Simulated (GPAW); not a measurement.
# GePd (Pm-3m) in GPAW: further runs

Runs on GePd. Level: PBE+U. Tasks: single point.

All numbers are computed with GPAW 26.7.0; they aren't measurements. Logs are shortened: lines on timing, memory, paths and dates and some standing lists are left out, and cuts for length are marked. The log counts tension as positive stress, the text compression.

## 1. The crystal as given

It takes space group Pm-3m (No. 221, cubic). The conventional cell has a = 3.172 Å, b = 3.172 Å, c = 3.172 Å, α = 90.00°, β = 90.00°, γ = 90.00°. Ge (site symmetry m-3m) is surrounded by 8 Pd at 2.75 Å. Pd (site symmetry m-3m) has 8 Ge at 2.75 Å as nearest neighbours.

The cell was built by a generator and needn't be a form met in nature.

## 2. Single point, PBE+U

File run.py:

```python
from ase import Atoms
from ase.dft.bandgap import bandgap
from ase.io import write
from ase.units import Bohr, GPa
from gpaw import GPAW, PW
from gpaw.elf import elf_from_dft_calculation

atoms = Atoms(['Ge', 'Pd'],
              cell=[[3.17167, 0.0, 0.0],
                    [0.0, 3.17167, 0.0],
                    [0.0, 0.0, 3.17167]],
              scaled_positions=[[0.0, 0.0, 0.0],
                                [0.5, 0.5, 0.5]],
              pbc=True)

calc = GPAW(mode=PW(600),
            xc='PBE',
            kpts={'size': (8, 8, 8), 'gamma': True},
            occupations={'name': 'fermi-dirac', 'width': 0.05},
            setups={'Pd': ':d,5.0'},
            nbands=20,
            convergence={'density': 1e-05, 'energy': 1e-05},
            maxiter=150,
            txt='gpaw.txt')
atoms.calc = calc
energy = atoms.get_potential_energy()
forces = atoms.get_forces()
stress = atoms.get_stress()
calc.write('gs.gpw')
write('result.traj', atoms)
print(f'Energy: {energy:.6f} eV')
print('Forces (eV/A):')
print(forces.round(4))
print('Stress (GPa):', (stress / GPa).round(3))
print('Fermi level:', round(calc.get_fermi_level(), 4), 'eV')
print(f'Gap: {bandgap(calc)[0]:.4f} eV, direct: {bandgap(calc, direct=True)[0]:.4f} eV')

# fields on the real-space grid
write('density.cube', atoms, data=calc.get_pseudo_density() * Bohr**3)
write('potential.cube', atoms, data=calc.get_electrostatic_potential())
write('elf.cube', atoms, data=elf_from_dft_calculation(calc).data)
```

Potentials or basis: GPAW PAW data sets (gpaw-data 1.2.1), pw.

Launch:

```
$ OMP_NUM_THREADS=1 python run.py
```

gpaw.txt:

```text
__  _  _
 | _ |_)|_||  |
 |__||  | ||/\| - 26.7.0

Input parameters:
  mode=PW(ecut=600.0),
  convergence={'density': 1e-05, 'energy': 1e-05},
  kpts=MonkhorstPack(size=(8, 8, 8), gamma=True),
  maxiter=150,
  nbands=20,
  occupations=Occupations(name='fermi-dirac', width=0.05),
  setups={'Pd': ':d,5.0'},
  xc=XC(name='PBE')

Diagonalizing LCAO Hamiltonian
Converting LCAO to pw mode
   .-------.
  /|       |
 * |       |
 | |  Pd   |
 | .-------.
 |/       /
 Ge------*

Atoms  # Å, Bohr magnetons
|   | symbol |        x |        y |        z |    initial magnetic moments |
|---|--------|----------|----------|----------|-----------------------------|
| 0 |     Ge | 0.000000 | 0.000000 | 0.000000 | ( 0.0000,  0.0000,  0.0000) |
| 1 |     Pd | 1.585835 | 1.585835 | 1.585835 | ( 0.0000,  0.0000,  0.0000) |

Unit cell  # Å
| periodic |        x |        y |        z |  lengths |    angles |
|----------|----------|----------|----------|----------|-----------|
|      yes | 3.171670 | 0.000000 | 0.000000 | 3.171670 | 90.000000 |
|      yes | 0.000000 | 3.171670 | 0.000000 | 3.171670 | 90.000000 |
|      yes | 0.000000 | 0.000000 | 3.171670 | 3.171670 | 90.000000 |

Number of symmetries: 48
Symmetry operations  # r_c * U_cc + t_c -> r_c
|    | kind |            matrix            |
|----|------|------------------------------|
|  0 |  E   |  1, 0, 0,  0, 1, 0,  0, 0, 1 |
|  1 |  σ   |  1, 0, 0,  0, 1, 0,  0, 0,-1 |
|  2 |  σ   |  1, 0, 0,  0, 0, 1,  0, 1, 0 |
|  3 |  C4  |  1, 0, 0,  0, 0, 1,  0,-1, 0 |
|  4 |  C4  |  1, 0, 0,  0, 0,-1,  0, 1, 0 |
|  5 |  σ   |  1, 0, 0,  0, 0,-1,  0,-1, 0 |
|  6 |  σ   |  1, 0, 0,  0,-1, 0,  0, 0, 1 |
|  7 |  C2  |  1, 0, 0,  0,-1, 0,  0, 0,-1 |
|  8 |  σ   |  0, 1, 0,  1, 0, 0,  0, 0, 1 |
|  9 |  C2  |  0, 1, 0,  1, 0, 0,  0, 0,-1 |
| 10 |  C3  |  0, 1, 0,  0, 0, 1,  1, 0, 0 |
| 11 |  S6  |  0, 1, 0,  0, 0, 1, -1, 0, 0 |
| 12 |  S6  |  0, 1, 0,  0, 0,-1,  1, 0, 0 |
| 13 |  C3  |  0, 1, 0,  0, 0,-1, -1, 0, 0 |
| 14 |  C4  |  0, 1, 0, -1, 0, 0,  0, 0, 1 |
| 15 |  S4  |  0, 1, 0, -1, 0, 0,  0, 0,-1 |
| 16 |  C3  |  0, 0, 1,  1, 0, 0,  0, 1, 0 |
| 17 |  S6  |  0, 0, 1,  1, 0, 0,  0,-1, 0 |
| 18 |  σ   |  0, 0, 1,  0, 1, 0,  1, 0, 0 |
| 19 |  C4  |  0, 0, 1,  0, 1, 0, -1, 0, 0 |
| 20 |  C2  |  0, 0, 1,  0,-1, 0,  1, 0, 0 |
| 21 |  S4  |  0, 0, 1,  0,-1, 0, -1, 0, 0 |
| 22 |  S6  |  0, 0, 1, -1, 0, 0,  0, 1, 0 |
| 23 |  C3  |  0, 0, 1, -1, 0, 0,  0,-1, 0 |
| 24 |  S6  |  0, 0,-1,  1, 0, 0,  0, 1, 0 |
| 25 |  C3  |  0, 0,-1,  1, 0, 0,  0,-1, 0 |
| 26 |  C4  |  0, 0,-1,  0, 1, 0,  1, 0, 0 |
| 27 |  σ   |  0, 0,-1,  0, 1, 0, -1, 0, 0 |
| 28 |  S4  |  0, 0,-1,  0,-1, 0,  1, 0, 0 |
| 29 |  C2  |  0, 0,-1,  0,-1, 0, -1, 0, 0 |
| 30 |  C3  |  0, 0,-1, -1, 0, 0,  0, 1, 0 |
| 31 |  S6  |  0, 0,-1, -1, 0, 0,  0,-1, 0 |
| 32 |  C4  |  0,-1, 0,  1, 0, 0,  0, 0, 1 |
| 33 |  S4  |  0,-1, 0,  1, 0, 0,  0, 0,-1 |
| 34 |  S6  |  0,-1, 0,  0, 0, 1,  1, 0, 0 |
| 35 |  C3  |  0,-1, 0,  0, 0, 1, -1, 0, 0 |
| 36 |  C3  |  0,-1, 0,  0, 0,-1,  1, 0, 0 |
| 37 |  S6  |  0,-1, 0,  0, 0,-1, -1, 0, 0 |
| 38 |  σ   |  0,-1, 0, -1, 0, 0,  0, 0, 1 |
| 39 |  C2  |  0,-1, 0, -1, 0, 0,  0, 0,-1 |
| 40 |  σ   | -1, 0, 0,  0, 1, 0,  0, 0, 1 |
| 41 |  C2  | -1, 0, 0,  0, 1, 0,  0, 0,-1 |
| 42 |  C2  | -1, 0, 0,  0, 0, 1,  0, 1, 0 |
| 43 |  S4  | -1, 0, 0,  0, 0, 1,  0,-1, 0 |
| 44 |  S4  | -1, 0, 0,  0, 0,-1,  0, 1, 0 |
| 45 |  C2  | -1, 0, 0,  0, 0,-1,  0,-1, 0 |
| 46 |  C2  | -1, 0, 0,  0,-1, 0,  0, 0, 1 |
| 47 |  i   | -1, 0, 0,  0,-1, 0,  0, 0,-1 |

BZ-sampling:
  Number of BZ points: 512
  Number of IBZ points: 35

  Monkhorst-Pack size: [8, 8, 8]
  Monkhorst-Pack shift: [0.0625, 0.0625, 0.0625]

K-points  # in reciprocal-cell coordinates
|     |                                coordinates |     weight |
|-----|--------------------------------------------|------------|
|   0 | (  0.00000000,   0.00000000,   0.00000000) | 0.00195312 |
|   1 | (  0.12500000,   0.00000000,   0.00000000) | 0.01171875 |
|   2 | (  0.12500000,   0.12500000,   0.00000000) | 0.02343750 |
|   3 | (  0.12500000,   0.12500000,   0.12500000) | 0.01562500 |
|   4 | (  0.25000000,   0.00000000,   0.00000000) | 0.01171875 |
|   5 | (  0.25000000,   0.12500000,   0.00000000) | 0.04687500 |
|   6 | (  0.25000000,   0.12500000,   0.12500000) | 0.04687500 |
|   7 | (  0.25000000,   0.25000000,   0.00000000) | 0.02343750 |
|   8 | (  0.25000000,   0.25000000,   0.12500000) | 0.04687500 |
|   9 | (  0.25000000,   0.25000000,   0.25000000) | 0.01562500 |
| ... |                                            |            |
|  34 | (  0.50000000,   0.50000000,   0.50000000) | 0.00195312 |

Plane wave coefficients: 1080
Cutoff: 600.0 eV

Spin-components: 1 (collinear spins)
Bands:           20
Projectors:      11
Spin-degeneracy: 2
Datatype:        complex128

Parallelization:
  kpt:    1
  domain: 1
  band:   1

Density:
  Valence electrons: 20.0
  Components: 1
  Grid points: [18 18 18]
  Charge: 0.0  # |e|

Potential:
  Grid points: [18 18 18]

species:
  Ge:
    name:    Germanium
    Z:       32.0
    valence: 4
    core:    28
    charge:  0.0  # [|e|]
    compensation charges:
      type: gauss
      rc: 0.32  # [Å]
      lmax: 2
    cutoffs:
      filter: 1.77  # [Å]
      core: 3.42  # [Å]
    projectors
    | kind |    occ | energy [eV] | rcut [Å] |
    |------|--------|-------------|----------|
    |   4s |  2.000 |     -11.726 |    1.005 |
    |   4p |  2.000 |      -3.896 |    1.005 |
    |    s |        |      15.485 |    1.005 |
    |    p |        |      23.315 |    1.005 |
    |    d |        |       0.000 |    1.005 |

    Using partial waves for Ge as LCAO basis

  Pd:
    name:    Palladium
    Z:       46.0
    valence: 16
    core:    30
    charge:  0.0  # [|e|]
    Hubbard: {U: 5.0,  # eV
              l: 2,
              scale: True}
    compensation charges:
      type: gauss
      rc: 0.38  # [Å]
      lmax: 2
    cutoffs:
      filter: 2.38  # [Å]
      core: 2.28  # [Å]
    projectors
    | kind |    occ | energy [eV] | rcut [Å] |
    |------|--------|-------------|----------|
    |   5s |  0.000 |      -3.315 |    1.228 |
    |   4p |  6.000 |     -51.209 |    1.360 |
    |   5p |  0.000 |      -0.314 |    1.360 |
    |   4d | 10.000 |      -4.047 |    1.228 |
    |    s |        |      23.896 |    1.228 |
    |    d |        |      23.165 |    1.228 |

    Using partial waves for Pd as LCAO basis

Reference energy: -194325.128571  # eV

eigensolver:
  PPCG
  Converge bands: occupied
  niter=2

density mixing:
  MSR1-Mixer
  Pratt-step length: 0.05
  Maximum mixing coefficient: 0.75
  Old densities: 10
  SVD Regularization: 0.005
  Good broyden scale: 1.0
  Trust region scale: 1.0
  Backstep threshold: 4.0
  History deletion threshold: 6.0
  Fourier metric: weight=20.0, sigma=0.015

occupation numbers:
  Fermi-Dirac:
    width: 0.0500  # eV

poisson solver:
  ecut: 4800.0  # eV

xc functional:
  name: PBE with 2 nearest neighbor stencil

convergence criteria:
- Maximum integral of absolute [dens]ity change: 1e-05 electrons / valence electron
- Maximum [total energy] change in last 3 cyles: 1e-05 eV / valence electron
- Maximum integral of absolute [eigenst]ate change: 4e-08 eV^2 / valence electron
maximum number of iterations: 150

SCF iterations
|iter     | |      energy | eigst |  dens |
|---------|-|-------------|-------|-------|
|iter:   1| |   -8.175666 | +0.09 |       |
|iter:   2| |   -8.076441 | -2.42 | -1.26 |
|iter:   3| |   -7.874934 | -1.82 | -1.33 |
|iter:   4| |   -7.868971 | -3.55 | -1.89 |
|iter:   5| |   -7.867111 | -3.22 | -2.11 |
|iter:   6| |   -7.867270 | -5.19 | -2.94 |
|iter:   7| |   -7.867360 | -5.53 | -3.30 |
|iter:   8| |   -7.867365c| -7.26 | -4.10 |
|iter:   9| |   -7.867367c| -7.81c| -4.45 |
|iter:  10| |   -7.867367c| -8.92c| -5.37c|

Converged in 10 steps
Energy contributions relative to reference atoms: (reference = -194325.128571)

Energy contributions:
  Kinetic:          26.189750
  Coulomb:         -25.828629
  Zero:             -0.369860
  External:          0.000000
  Xc:               -7.854025
  Entropy:          -0.009206
  Spinorbit:         0.000000
  ----------------------------
  Free energy:      -7.871971
  Extrapolated:     -7.867367

dipole moment: (-10.370219, -10.370219, -10.370219)  # |e|*Ang

Fermi level: 9.008
Eigenvalues  # (at kpt = [0.000, 0.000, 0.000])
| band index |      eig [eV] | occ [0-2] |
|------------|---------------|-----------|
|          0 |       -39.078 |     2.000 |
|          1 |       -39.078 |     2.000 |
|          2 |       -39.078 |     2.000 |
|          3 |        -2.601 |     2.000 |
|          4 |         4.049 |     2.000 |
|          5 |         4.049 |     2.000 |
[... 9 lines left out ...]
|         15 |        27.992 |     0.000 |
|         16 |        27.992 |     0.000 |
|        ... |               |           |
|         19 |        29.477 |     0.000 |

No gap
No difference between direct/indirect transitions

Forces  # eV/Ang
|        x |        y |       z |
|----------|----------|---------|
| -0.00000 | -0.00000 | 0.00000 |  # Ge   0
|  0.00000 | -0.00000 | 0.00000 |  # Pd   1

Stress tensor  # eV/Ang^3
|         x |         y |        z |
|-----------|-----------|----------|
|  0.002119 | -0.000000 | 0.000000 |
| -0.000000 |  0.002119 | 0.000000 |
|  0.000000 |  0.000000 | 0.002119 |

# Writing to gs.gpw (mode='')
```

Run time: 12 s. Hardware: 1 thread of Arm Neoverse V2, shared host; peak memory 0.15 GiB.

Results:

- Free energy: -7.8720 eV
- Pressure: -0.3 GPa
- Band gap on the k mesh: none (metal or under the smearing width)

Caveat: U without spin polarisation on a metal has little footing; the U is typed as a test and isn't derived for this compound.

## 3. Single point, PBE+U

File run.py:

```python
from ase.dft.bandgap import bandgap
from ase.io import read, write
from ase.units import GPa
from gpaw import GPAW, PW

atoms = read('POSCAR')

calc = GPAW(mode=PW(600),
            xc='PBE',
            kpts={'size': (8, 8, 8), 'gamma': True},
            occupations={'name': 'fermi-dirac', 'width': 0.05},
            setups={'Pd': ':d,6.0'},
            nbands=20,
            convergence={'density': 1e-05, 'energy': 1e-05},
            maxiter=150,
            txt='gpaw.txt')
atoms.calc = calc
energy = atoms.get_potential_energy()
forces = atoms.get_forces()
stress = atoms.get_stress()
calc.write('gs.gpw')
write('result.traj', atoms)
print(f'Energy: {energy:.6f} eV')
print('Forces (eV/A):')
print(forces.round(4))
print('Stress (GPa):', (stress / GPa).round(3))
print('Fermi level:', round(calc.get_fermi_level(), 4), 'eV')
print(f'Gap: {bandgap(calc)[0]:.4f} eV, direct: {bandgap(calc, direct=True)[0]:.4f} eV')
```

File POSCAR:

```
GePd
1.0
    3.1716700000      0.0000000000      0.0000000000
    0.0000000000      3.1716700000      0.0000000000
    0.0000000000      0.0000000000      3.1716700000
Ge Pd
1 1
Direct
    0.0000000000      0.0000000000      0.0000000000
    0.5000000000      0.5000000000      0.5000000000
```

Potentials or basis: GPAW PAW data sets (gpaw-data 1.2.1), pw.

Launch:

```
$ OMP_NUM_THREADS=1 python run.py
```

gpaw.txt:

```text
__  _  _
 | _ |_)|_||  |
 |__||  | ||/\| - 26.7.0

Input parameters:
  mode=PW(ecut=600.0),
  convergence={'density': 1e-05, 'energy': 1e-05},
  kpts=MonkhorstPack(size=(8, 8, 8), gamma=True),
  maxiter=150,
  nbands=20,
  occupations=Occupations(name='fermi-dirac', width=0.05),
  setups={'Pd': ':d,6.0'},
  xc=XC(name='PBE')

Diagonalizing LCAO Hamiltonian
Converting LCAO to pw mode
   .-------.
  /|       |
 * |       |
 | |  Pd   |
 | .-------.
 |/       /
 Ge------*

Atoms  # Å, Bohr magnetons
|   | symbol |        x |        y |        z |    initial magnetic moments |
|---|--------|----------|----------|----------|-----------------------------|
| 0 |     Ge | 0.000000 | 0.000000 | 0.000000 | ( 0.0000,  0.0000,  0.0000) |
| 1 |     Pd | 1.585835 | 1.585835 | 1.585835 | ( 0.0000,  0.0000,  0.0000) |

Unit cell  # Å
| periodic |        x |        y |        z |  lengths |    angles |
|----------|----------|----------|----------|----------|-----------|
|      yes | 3.171670 | 0.000000 | 0.000000 | 3.171670 | 90.000000 |
|      yes | 0.000000 | 3.171670 | 0.000000 | 3.171670 | 90.000000 |
[... 204 lines left out ...]
Energy contributions relative to reference atoms: (reference = -194325.128571)

Energy contributions:
  Kinetic:          30.604066
  Coulomb:         -29.320287
  Zero:             -0.414457
  External:          0.000000
  Xc:               -8.628757
  Entropy:          -0.010619
  Spinorbit:         0.000000
  ----------------------------
  Free energy:      -7.770054
  Extrapolated:     -7.764745

dipole moment: (-10.372733, -10.372733, -10.372733)  # |e|*Ang

Fermi level: 8.893
Eigenvalues  # (at kpt = [0.000, 0.000, 0.000])
| band index |      eig [eV] | occ [0-2] |
|------------|---------------|-----------|
|          0 |       -38.708 |     2.000 |
|          1 |       -38.708 |     2.000 |
|          2 |       -38.708 |     2.000 |
|          3 |        -2.640 |     2.000 |
|          4 |         3.759 |     2.000 |
|          5 |         3.759 |     2.000 |
[... 9 lines left out ...]
|         15 |        27.991 |     0.000 |
|         16 |        27.992 |     0.000 |
|        ... |               |           |
|         19 |        29.479 |     0.000 |

No gap
No difference between direct/indirect transitions

Forces  # eV/Ang
|       x |        y |       z |
|---------|----------|---------|
| 0.00000 |  0.00000 | 0.00000 |  # Ge   0
| 0.00000 | -0.00000 | 0.00000 |  # Pd   1

Stress tensor  # eV/Ang^3
|        x |        y |        z |
|----------|----------|----------|
| 0.001037 | 0.000000 | 0.000000 |
| 0.000000 | 0.001037 | 0.000000 |
| 0.000000 | 0.000000 | 0.001037 |

# Writing to gs.gpw (mode='')
```

It took 12 s on 1 thread of Arm Neoverse V2, shared host; peak memory 0.15 GiB.

Results:

```
Free energy            : -7.7701 eV
Pressure               : -0.2 GPa
Band gap on the k mesh : none (metal or under the smearing width)
```

Levels at points of the mesh, in eV from the Fermi level:
| k point | band 7 | band 8 | band 9 | band 10 | band 11 | band 12 | band 13 | band 14 |
| --- | --- | --- | --- | --- | --- | --- | --- | --- |
| (0.00, 0.00, 0.00) | -3.02 | -3.02 | -3.02 | 2.79 | 2.79 | 2.79 | 7.20 | 9.45 |
| (0.50, 0.00, 0.00) | -4.08 | -4.08 | -2.95 | -1.89 | 6.49 | 6.49 | 8.48 | 9.31 |
| (0.50, 0.50, 0.00) | -3.61 | -3.00 | -3.00 | -2.74 | -0.92 | 2.94 | 5.79 | 12.78 |
| (0.50, 0.50, 0.50) | -4.84 | -2.70 | -2.70 | 3.12 | 3.12 | 3.12 | 3.96 | 3.96 |

Caveat: U without spin polarisation on a metal has little footing; the U is typed as a test and isn't derived for this compound.

## 4. Single point, PBE+U

Edit run.py of step 3 so:

```diff
@@ -11,3 +11,3 @@
             occupations={'name': 'fermi-dirac', 'width': 0.05},
-            setups={'Pd': ':d,6.0'},
+            setups={'Pd': ':d,8.0'},
             nbands=20,
```

POSCAR is that of step 3.

Launch:

```
$ OMP_NUM_THREADS=1 python run.py
```

Wall time 11 s (1 thread of Arm Neoverse V2, shared host); peak memory 0.15 GiB.

The run converged. Its results:

```yaml
Free_energy: -7.6836 eV
Pressure: 0.3 GPa
Band_gap_on_the_k_mesh: none (metal or under the smearing width)
```

Levels at points of the mesh, in eV from the Fermi level:
```csv
k point,band 7,band 8,band 9,band 10,band 11,band 12,band 13,band 14
"(0.00, 0.00, 0.00)",-3.40,-3.40,-3.40,2.93,2.93,2.93,7.46,9.47
"(0.50, 0.00, 0.00)",-4.40,-4.40,-3.33,-2.18,6.49,6.49,8.60,9.53
"(0.50, 0.50, 0.00)",-3.96,-3.23,-2.83,-2.83,-1.18,3.15,5.86,13.02
"(0.50, 0.50, 0.50)",-4.79,-3.19,-3.19,3.02,3.02,3.02,4.25,4.25
```

Caveat: U without spin polarisation on a metal has little footing; the U is typed as a test and isn't derived for this compound.

## 5. The runs side by side

| U | gap on the mesh (eV) | pressure (GPa) |
| --- | --- | --- |
| Pd d U = 5 eV | none | -0.3 |
| Pd d U = 6 eV | none | -0.2 |
| Pd d U = 8 eV | none | 0.3 |

Alike in all rows: task single point; level PBE+U; potentials or basis GPAW PAW data sets (gpaw-data 1.2.1), pw; no spin polarisation; cell as given; k mesh 8 × 8 × 8; cutoff (eV) 600; smearing fermi-dirac 0.05 eV.

Every run on the cell as given and a fine mesh finds a metal.

Caveats: U without spin polarisation on a metal has little footing; the U is typed as a test and isn't derived for this compound.

Absolute energies hang on the potentials; compare differences alone.
